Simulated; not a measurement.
# Two states of NiF2

```xyz
6
Lattice="0.0000 2.5247 2.5247 5.0493 0.0000 5.0493 2.5247 2.5247 0.0000" Properties=species:S:1:pos:R:3 pbc="T T T"
F     1.2623    1.2623    1.2623
F     3.7870    1.2623    3.7870
F     3.7870    3.7870    3.7870
F     6.3116    3.7870    6.3116
Ni    0.0000    0.0000    0.0000
Ni    2.5247    0.0000    2.5247
```

Single point with PBE, with U_eff = 2.54 eV on Ni d (all-electron-atomic projectors). Cutoff 420 eV, PAW datasets, 6×3×6 Γ-centred k mesh, fermi-dirac filling (width 0.1 eV).

State A: Ni5 up, Ni6 up (collinear spin). State B: Ni5 up, Ni6 down (collinear spin).

Task: Compare the two self-consistent states.

Result: State B is lower by 1.3 meV an atom at zero smearing.

```csv
state,free energy (meV/atom),largest moment in a small sphere (μB),net moment (μB/cell),gap on mesh (eV),pressure (GPa),largest force (eV/Å)
A,1.3,1.77,4.00,1.64,1.9,0.52
B,0.0,1.76,0.00,1.79,1.9,0.52
```

Origin: a known structure type with other elements, at an estimated volume, so it need not be a known compound. Caveats: gaps of Fe, Co and Ni magnets come out low on these datasets; the state breaks the symmetry of the cell; an odd or shifted mesh can miss the band edges, so this level's true gap may be smaller.

Timing: of two timed runs behind this (inputs of 6 atoms), the shorter took 86 s of wall time and the longer 94 s, on one thread (processor not recorded). The program was a development build.
